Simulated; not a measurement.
**What relativity does to PIr₂**

```xyz
3
Lattice="0.0000 2.7932 2.7932 2.7932 0.0000 2.7932 2.7932 2.7932 0.0000" Properties=species:S:1:pos:R:3 pbc="T T T"
P     0.0000    0.0000    0.0000
Ir    1.3966    1.3966    1.3966
Ir    4.1898    4.1898    4.1898
```

The cell comes from a relaxation on PAW files under the same functional, begun from a database entry that needn't be the ground state.

All-electron LAPW under PBE, with a Γ-centred 11×11×11 k mesh, Fermi–Dirac smearing of 0.05 eV, no spin polarisation. The basis error target is 0.5 meV/atom. The same cell is solved at each level of relativity (Schrödinger's equation, the scalar-relativistic one, Dirac's), and each level may then relax the cell.

The elements are taken as Ir fcc, P black P, each relaxed on PAW files under the same functional and computed by the same method as the compound; zero-point and thermal terms are left out. PBE lacks dispersion, which leaves layered or molecular solids underbound, be they references or the compound itself. Formation energies keep the scalar-relativistic cells of compound and elements, so at the other levels neither side is at rest.

```csv
level,P at the cell (GPa),gap (eV),ΔE(formation) at the fixed cells (eV/atom),relaxed V (Å³/atom)
scalar-relativistic,0.04,0.00,-0.398,14.53
non-relativistic,24.6,0.00,?,15.96
with spin–orbit coupling,?,0.00,-0.360,–
```

**Question.** Give the missing entry: row "non-relativistic", column "ΔE(formation) at the fixed cells (eV/atom)".

**Answer.** -0.749.

**Question.** What belongs in the row "with spin–orbit coupling", column "P at the cell (GPa)"?

**Answer.** 0.18.

**Question.** Does scalar relativity shrink or swell this crystal?

**Answer.** It shrinks it by 9.0 % in volume against the non-relativistic cell.

**Question.** How do the Löwdin populations move when relativity is switched off?

**Answer.** P 3s 1.47 → 1.51, Ir 6s 0.72 → 0.56, Ir 5d 8.09 → 8.29 electrons an atom. The projections hold only the shells that the free atoms fill, so charge of other character is partly counted to these shells and partly left out.

Run times: 5 timed runs behind this (inputs of 3 atoms) took 74 s to 14 min of wall time each (median 94 s), on one thread of Arm Neoverse V1. Launch command: `dft run input.yaml --threads 1 --pin off --max-ram 3072MiB --backend cpu --events-out ev --progress --plain --runs-dir out`. The hosts were shared, and the program was a development build.
